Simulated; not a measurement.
Method: DFT PBE, scalar-relativistic, plane waves, PAW. Cutoff 420 eV, Γ-centred 4×4×4 mesh (9-atom cell), Gaussian smearing of 0.02 eV, no spin polarisation.

Formation energies are uncorrected and count from the elements' standard states at the same level.

Problem. Give a relaxed trial structure of an orthorhombic semiconductor that holds Li and 1 more element, with a gap near 3.0 eV, a formation energy near −1.00 eV/atom and about 48 Å³ per atom, in a cell of 9 atoms.

Solution. Li2S, space group Cmmm (No. 65). Around Li on a site of symmetry 2/m lie 2 S at 2.26 Å; around Li on a site of symmetry m lie 2 S at 2.25–2.26 Å; around S on a site of symmetry m2m lie 4 Li at 2.25–2.26 Å; around S on a site of symmetry mmm lie 4 Li at 2.26 Å.

```cif
data_structure
_symmetry_space_group_name_H-M 'Cmmm'
_symmetry_Int_Tables_number 65
_cell_length_a 7.4991
_cell_length_b 16.8299
_cell_length_c 6.8094
_cell_angle_alpha 90.000
_cell_angle_beta 90.000
_cell_angle_gamma 90.000
_cell_volume 859.40
loop_
_atom_site_label
_atom_site_type_symbol
_atom_site_symmetry_multiplicity
_atom_site_Wyckoff_symbol
_atom_site_fract_x
_atom_site_fract_y
_atom_site_fract_z
_atom_site_occupancy
Li1 Li 4 f 0.25000 0.25000 0.50000 1
Li2 Li 8 n 0.00000 0.40699 0.23851 1
S1 S 4 j 0.00000 0.32491 0.50000 1
S2 S 2 b 0.50000 0.00000 0.00000 1
```

The volume per atom is 47.74 Å³, the density is 0.53 g/cm³ and the energy over the elements is −1.004 eV/atom. The gap on the 4×4×4 mesh of the 9-atom cell is 2.95 eV.

The cell was found from a structure generator's guess, not taken from experiment. The answer needn't be unique; the calculation gave this one.

Kohn–Sham gaps at this level usually fall short of measured ones. The reference form of S is held partly by dispersion forces, which this level lacks. Symmetry constrained the relaxation, so the result can be a saddle point.

Wall times with 9 atoms in the input, where recorded: PBE single point, 8.9 s; PBE cell relaxation (2 runs), 46 to 52 s each. They ran on one thread of Intel Xeon Platinum 8488C (Sapphire Rapids). Launch command: `dft run input.yaml --threads 1 --pin off --max-ram 2560MiB --backend cpu --events-out ev --progress --plain --runs-dir out`. This isn't a like-for-like benchmark. The hosts were shared, and the program was a development build.
